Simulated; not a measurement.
NbMo₃S₈: competing structures

Theory: DFT PBE, scalar-relativistic, plane waves, PAW. All cells share a 420 eV cutoff and Γ-centred k meshes spaced at most about 0.3 Å⁻¹ (about 0.25 or finer for metals, 2π included). No spin polarisation.

The zero of energy is the elements' standard structures at the same level; no fitted shifts are applied.

Temperature and zero-point effects are left out. Only the structures computed here compete, so a lower one can exist. Weakly bound directions are ill-defined at this level, which has no dispersion term (P-6m2, Cm, R-3m, P-3m1), and this can change margins and order among such cells. In P-6m2, Cm, R-3m, P-3m1 an odd number of electrons in the primitive cell allows no gap without spin; a larger cell or a magnetic state could open one. A magnetic state wasn't ruled out in cells without spin, among them Cm. The reference form of S is held partly by dispersion forces, which this level lacks.

Invented guesses were relaxed alike, and ends that match in structure were merged. ΔE counts from the first row. Coordination counts S atoms around Mo and Nb (those within 1.25 times the shortest such distance or 1.15 times the sum of covalent radii, 1.27 where that leaves under three). The ends were matched against large subsets of the Crystallography Open Database and the Materials Project, so a missing match doesn't prove that a structure is unreported.

| # | reached from | type and space group | atoms | Å³/atom | coordination | ΔE (meV/atom) | gap on mesh (eV) | in databases | checks |
| --- | --- | --- | --- | --- | --- | --- | --- | --- | --- |
| 1 | Nb and Mo ordered on 2H molybdenite sites | P-6m2 (No. 187) | 12 | 21.4 | Nb 6, Mo 6 | 0 | 0.00 | no match | no imaginary mode at Γ (other wave vectors untested) |
| 2 | a relaxed cell, shaken at random and relaxed again | Cm (No. 8) | 12 | 21.2 | Nb 6, Mo 6 | 133 | 0.00 | no match | - |
| 3 | Nb/Mo ordered on a cell of NbS2 | R-3m (No. 166) | 12 | 20.9 | Nb 6, Mo 6 | 196 | 0.00 | no match | - |
| 4 | Nb and Mo ordered on cadmium iodide sites | P-3m1 (No. 164) | 12 | 20.3 | Nb 6, Mo 6 | 217 | 0.00 | no match | imaginary modes on a 3×3×1 q mesh (to 195i cm⁻¹) |

The lowest: Space group P-6m2 (No. 187), hexagonal, a = 3.226 Å, c = 28.435 Å. Around Nb lie 6 S at 2.46 Å; around Mo on a site of symmetry 3m lie 6 S at 2.42 Å; around Mo on a site of symmetry -6m2 lie 6 S at 2.42 Å; S on its first site is surrounded by 3 Nb at 2.46 Å; S on its second site is surrounded by 3 Mo at 2.42 Å; 2 more sites not described. Its energy over the elements is −0.92 eV/atom. It lies below the elements, which doesn't yet make it stable against other compounds or structures. An observed structure of this formula, if there is one, may be missing.

```
Nb Mo S
1.0
     3.22635    0.00000    0.00000
    -1.61317    2.79410    0.00000
     0.00000    0.00000   28.43522
Nb Mo S
1 3 8
Cartesian
  1.6132 0.9314 0.0000
  0.0000 1.8627 21.5095
  0.0000 1.8627 6.9257
  1.6132 0.9314 14.2176
  0.0000 1.8627 26.8319
  0.0000 1.8627 12.6686
  1.6132 0.9314 19.9606
  1.6132 0.9314 5.3773
  0.0000 1.8627 1.6033
  0.0000 1.8627 15.7666
  1.6132 0.9314 23.0580
  1.6132 0.9314 8.4747
```

The second: Space group Cm (No. 8), monoclinic, a = 11.420 Å, b = 6.593 Å, c = 7.763 Å, β = 119.7°. Nb is surrounded by 6 S at 2.41–2.53 Å and 6 Mo at 3.31 Å; Mo on a site of symmetry 1 is surrounded by 6 S at 2.38–2.53 Å, 2 Mo at 2.79 Å and 2 Nb at 3.31 Å; around Mo on a site of symmetry m lie 6 S at 2.38–2.53 Å, 2 Mo at 2.79 Å and 2 Nb at 3.31 Å; S on a site of symmetry m is surrounded by 2 Mo at 2.39 Å and 1 Nb at 2.53 Å; 5 more sites not described. Counting S atoms around Mo and Nb, the first and the second both have Nb 6, Mo 6. Shaken at random and relaxed again, row 1 came back. Shaken at random and relaxed again, row 3 falls into row 2, 63 meV/atom lower, so it is a saddle point or a shallow minimum. Cells without such a test can be saddle points. Some types were kept out of the candidates beforehand, so the set may lack a known form.
